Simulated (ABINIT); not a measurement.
A run of ABINIT 10.8.3 (patched build) is set up as follows.

The input run.abi:

```
# Datasets: ground state, then fixed potential
ndtset 2

# Pseudopotentials
pp_dirpath "./"
pseudos "Ti.GGA_PBE-JTH.xml, Se.GGA_PBE-JTH.xml"

# Structure
acell 3*1.0 Angstrom
rprim
     3.6854000000     0.0000000000     0.0000000000
     0.0000000000     3.6854000000     0.0000000000
     0.0000000000     0.0000000000     4.8958600000
ntypat 2
znucl 22 34
natom 3
typat 1 2 2
xred
     0.0000000000     0.0000000000     0.0000000000
     0.0000000000     0.0000000000     0.5000000000
     0.5000000000     0.5000000000     0.0000000000

# Plane-wave basis
ecut 18.0
pawecutdg 36.0

# Exchange and correlation
ixc 7

# Bands and occupations
occopt 3
tsmear 0.05 eV

# SCF cycle
nstep 100

# Output
iomode 3
prtwf 0
prteig 0
prtebands 0
prtden1 1

# Dataset 1
kptopt1 1
ngkpt1 7 7 6
nshiftk1 1
shiftk1 0.0 0.0 0.0
nband1 16
tolvrs1 1.0e-9

# Dataset 2: bands along G-X-M-G-Z-R-A-Z
iscf2 -2
getden2 1
nband2 22
nbdbuf2 4
tolwfr2 1.0e-11
kptopt2 -7
ndivsm2 5
prteig2 1
kptbounds2
     0.0000000000     0.0000000000     0.0000000000
     0.0000000000     0.5000000000     0.0000000000
     0.5000000000     0.5000000000     0.0000000000
     0.0000000000     0.0000000000     0.0000000000
     0.0000000000     0.0000000000     0.5000000000
     0.0000000000     0.5000000000     0.5000000000
     0.5000000000     0.5000000000     0.5000000000
     0.0000000000     0.0000000000     0.5000000000
```

Potentials or basis: JTH PAW PBE v2.0.

Launch:

```bash
$ abinit run.abi > log 2>&1
```

Task: Estimate the pressure.

Result: -5.7 GPa.

Task: What does it give for the band gap on the k mesh?

Result: None (metal or under the smearing width).

Levels at the corners of the path, in eV from the Fermi level:
| point | band 9 | band 10 | band 11 | band 12 | band 13 | band 14 | band 15 | band 16 |
| --- | --- | --- | --- | --- | --- | --- | --- | --- |
| Γ | -2.13 | -1.25 | 0.07 | 0.34 | 0.40 | 0.40 | 0.52 | 0.52 |
| X | -2.89 | -2.57 | -2.30 | 0.14 | 0.55 | 0.92 | 1.77 | 1.94 |
| M | -1.70 | -1.31 | -1.06 | -1.06 | -0.42 | -0.42 | 0.99 | 1.16 |
| Γ | -2.13 | -1.25 | 0.07 | 0.34 | 0.40 | 0.40 | 0.52 | 0.52 |
| Z | -1.77 | -1.77 | -1.29 | -1.29 | -1.20 | 0.08 | 2.24 | 2.30 |
| R | -3.50 | -3.48 | -0.97 | 0.41 | 0.98 | 1.73 | 2.43 | 4.16 |
| A | -3.88 | -3.15 | -3.15 | -1.86 | 1.16 | 1.54 | 1.56 | 1.60 |
| Z | -1.77 | -1.77 | -1.29 | -1.29 | -1.20 | 0.08 | 2.24 | 2.30 |

Caveat: the PAW data sets were made with another functional, which shifts forces and pressure a little.

Timing: the LDA band structure behind this (3 atoms in its input) took 40 s of wall time on one thread of Intel Xeon 6975P-C (Granite Rapids). The host was shared, so the time is rough.
